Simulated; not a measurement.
input.yaml

```yaml
crystal:
  lattice:
    - [2.4858264544, 0.0, 0.0]
    - [-1.2429132272, 2.1527888589, 0.0]
    - [0.0, 0.0, 8.1459301927]
  atoms:
    - { symbol: Fe, position: [0.0, 0.0, 0.0], spin: 0.622 }
    - { symbol: Fe, position: [0.0, 0.0, 0.5], spin: 0.622 }
    - { symbol: Fe, position: [0.3333333333, 0.6666666667, 0.25], spin: -1.297 }
    - { symbol: Fe, position: [0.6666666667, 0.3333333333, 0.75], spin: -1.297 }
hamiltonian:
  xc: blyp
  pseudopotentials:
    kind: paw
    paw:
      Fe: "pseudopotentials/Fe.paw"
basis:
  ecutwfc: 420
  fft_grid_basis: typed
kpoints:
  mp_grid: { grid: [19, 19, 5], shift: [0, 0, 0] }
magnetization:
  spin_polarized: true
scf:
  occupations: { method: fermi_dirac, width: 0.05 }
```

Output

```
Engine: dft, aarch64-unknown-linux-gnu
Pseudopotentials: kind: paw
Pseudopotential: Fe, paw, valence charge 16, recommended cutoff 420 eV (normal) 
Functional definition: BLYP
  parameter beta = 0.0042
  parameter a = 0.04918
  parameter b = 0.132
  parameter c = 0.2533
  parameter d = 0.349
  exchange = b88_x(beta = beta)
  correlation = lyp_c(a = a, b = b, c = c, d = d)
Crystal: 4 atoms, lattice volume = 43.593 Å³
Basis set: ecut = 420 eV, 825 PW (Γ), exchange–correlation on 36×36×120 points (8 copies of the dense FFT grid, shifted against one another)
Bands: 41, of which v1, the nominal top of the filled ones, is band 32 counted from 1 (31 counted from 0)
Symmetry: 24 space group operations
Space group: P63/mmc (ITA 194), of the structure as read, at distance tolerance 3.5e-5 Å
Magnetic group: BNS 194.263 (UNI 1493), of the structure as read, at distance tolerance 3.5e-5 Å
k-points: 120 of 1805
Non-local potential: Fe, projectors of the file, l = 0: 3, l = 1: 2, l = 2: 3, l = 3: 1
PAW form: soft (Blöchl's): semilocal exchange-correlation on the pseudo side does not see the compensation charge
PAW frozen core: Fe, regenerated for the run's functional, and the local potential with it (the file was generated under x = pbe(κ = 0.804, μ = 0.2195149727645171), c = pbe(β = 0.06672455060314922))
PAW one-centre angular grid: Fe, 590 points (default); XC on 64 Gauss nodes
Initial density: superposition of atomic densities (chi_scale 0.1, normalization cell)
Starting moments: Σ|m| = 3.838 μB on 4 of 4 sites
Initial wavefunctions: pseudopotential atomic-orbital guess
Functional: x = b88, c = lyp
SCF iter   1: F=—  HF=-17951.569654 eV  |F-HF|=—  |Δ(HF+E_count)|=         —  Δρ=8.42e-2 (↑7.27e-2 ↓8.42e-2)  dr2=5.21e0  dr2_m=5.71e-1  M=-0.912 μB ∫|m|=2.354 μB  β_m=0.30  ethr=3.10e-3  ⟨swp⟩=4.6  Hψ=30221  notcnv=0
Mixer restart at iter 1: flushing history
SCF iter   2: F=—  HF=-17949.599051 eV  |F-HF|=—  |Δ(HF+E_count)|=    1.97e0  Δρ=2.55e-2 (↑2.55e-2 ↓2.29e-2)  dr2=6.03e-1  dr2_m=3.71e-2  M=-1.097 μB ∫|m|=3.179 μB  β_m=0.35  ethr=3.10e-3  ⟨swp⟩=2.4  Hψ=17076  notcnv=0  defer=100
...
iter 1 solved again at ethr=3.31e-11 eV; its pass at ethr=3.10e-3 eV (dr2=2.12e-8 eV) is discarded
SCF iter   1: F=—  HF=-17952.117825 eV  |F-HF|=—  |Δ(HF+E_count)|=         —  Δρ=3.56e-6 (↑1.16e-6 ↓3.56e-6)  dr2=2.13e-8  dr2_m=9.31e-10  M=-1.507 μB ∫|m|=4.539 μB  β_m=0.30  ethr=3.31e-11  ⟨swp⟩=1.1  Hψ=45929  notcnv=0
SCF iter   2: F=—  HF=-17952.117825 eV  |F-HF|=—  |Δ(HF+E_count)|=   8.21e-8  Δρ=3.41e-5 (↑3.28e-5 ↓3.41e-5)  dr2=4.70e-6  dr2_m=1.41e-8  M=-1.507 μB ∫|m|=4.539 μB  β_m=0.16  ethr=3.31e-11  ⟨swp⟩=3.4  Hψ=30551  notcnv=0  recentre
SCF iter   3: F=-17952.117825 eV  HF=-17952.117825 eV  |F-HF|=4.06e-8  |Δ(HF+E_count)|=   8.21e-8  Δρ=3.90e-6 (↑3.06e-6 ↓3.90e-6)  dr2=4.25e-8  dr2_m=1.11e-9  M=-1.507 μB ∫|m|=4.539 μB  ethr=3.31e-11  ⟨swp⟩=1.0  Hψ=35921  notcnv=0
SCF 4 converged in 3 iterations: F = -17952.117825 eV  dr2 = 4.25e-8
SCF converged after 3 iterations
Stability not told: the lowest value that the SCF's own minimisation read on its close, 1.4e-1 (residual 7.7e-3), is positive but too near zero to vouch for directions that it does not look along: no lower mode is shown, and none is ruled out
Magnetization: -1.5072 μB (31.2464 up, 32.7536 down)
Absolute magnetization: 4.5389 μB (∫|ρ↑−ρ↓|, with the PAW one-centre terms)
Spin contamination: 1.1430 ħ² per cell (⟨S²⟩ above its minimum at these occupations)
Per-site moments (μB) at R_I (Å): [(1.4401850532193987, 1.0254034124376663), (-1.0951699223680835, 1.0254034124376663), (-0.9402499284149689, 1.0254034124376663), (-0.9402499284149689, 1.0254034124376663)]
Free energy (F): -17952.117825 eV
Harris-Foulkes:  -17952.117825 eV  (|F-HF|=4.06e-8)
Internal energy: -17952.070665 eV  (E = F + TS)
E sigma→0 (E₀):  -17952.094245 eV
Entropy (-TS):   -0.047161 eV (-11.790 meV/atom)
Fermi energy:    19.993077 eV
--- Per-component energies (eV) ---
  E_band       = -763.405087
  E_kinetic    = 1414.100794
  E_local      = -8053.692582  (includes V_loc(G=0)·N_el)
  E_nonlocal   = 856.148526
  E_hartree    = 3402.095083
  E_xc         = -467.415213
  E_vxc        = -600.797500  (∫ρ·V_xc dr)
  E_paw        = -5498.997004  (= ΣΔE_a)
  E_vpaw       = -1183.358008  (= ΣTr[D̂ρ^β])
  E_aug_tail   = 0.003273  (compensation charges beyond the density's cutoff)
  E_ewald      = -9604.353337
  E_core_change = 0.039797  (= ΣΔE_core)
  E_smearing   = -0.047161  (= −TS)
  E_closure    = 0.000000  (closes the sum)
  Σ components = -17952.117825   (vs F -17952.117825, Δ=0.00e0)
--- Band table (eV; the first three rows and the last of 360) ---
  k-point 0 ↑: bands = ["-67.7732", "-66.3323", "-66.3265", "-66.1653", "-34.0232", "-33.6556", "-33.6556", "-32.5976", "-32.4788", "-32.3026", "-32.3026", "-32.2998", "-32.2998", "-32.2353", "-32.1236", "-32.1236", "11.4609", "13.6659", "13.7589", "15.4141", "17.7472", "17.9249", "17.9249", "18.1844", "18.5309", "18.5309", "18.6284", "19.0510", "19.0510", "19.0672", "19.0672", "19.3281", "19.3281", "20.1969", "20.5958", "20.5958", "20.6752", "20.6752", "21.2683", "21.2683", "27.6891"]
  k-point 1 ↑: bands = ["-67.7732", "-66.3326", "-66.3262", "-66.1653", "-34.0231", "-33.6556", "-33.6556", "-32.6028", "-32.4714", "-32.3027", "-32.3027", "-32.2997", "-32.2997", "-32.2377", "-32.1237", "-32.1237", "11.5623", "12.9867", "14.4168", "15.3929", "17.8132", "17.9277", "17.9277", "18.2622", "18.5446", "18.5446", "18.6092", "19.0083", "19.0083", "19.0499", "19.0499", "19.3696", "19.3696", "19.8806", "20.5597", "20.5597", "20.7369", "20.7369", "21.2445", "21.2445", "28.2063"]
  k-point 2 ↑: bands = ["-67.7732", "-66.3330", "-66.3258", "-66.1653", "-34.0230", "-33.6556", "-33.6556", "-32.6102", "-32.4602", "-32.3030", "-32.3030", "-32.2994", "-32.2994", "-32.2416", "-32.1237", "-32.1237", "11.8591", "12.3568", "14.9244", "15.3136", "17.9322", "17.9322", "17.9493", "18.5089", "18.5704", "18.5704", "18.6208", "18.9421", "18.9421", "19.0308", "19.0308", "19.1962", "19.4215", "19.4215", "20.5285", "20.5285", "20.8176", "20.8176", "21.1977", "21.1977", "29.5274"]
  k-point 179 ↓: bands = ["-67.3948", "-67.3547", "-67.3546", "-66.0437", "-33.7149", "-33.6823", "-33.6677", "-33.6057", "-33.5754", "-33.5669", "-33.5286", "-33.5273", "-33.4690", "-32.3287", "-32.3140", "-32.2888", "16.2126", "16.3338", "16.6196", "16.6262", "16.8060", "16.8347", "17.0023", "17.0667", "17.5644", "17.7468", "18.0681", "18.1827", "18.8329", "18.9139", "19.7271", "19.9280", "20.2050", "20.5767", "20.6028", "20.7189", "25.2915", "25.6153", "26.7443", "26.8208", "27.2980"]
```

Cost: the run behind this (4 atoms in its input) took 6.8 min (wall time) on 2 threads of Arm Neoverse V1. The host was shared, and the program was a development build.
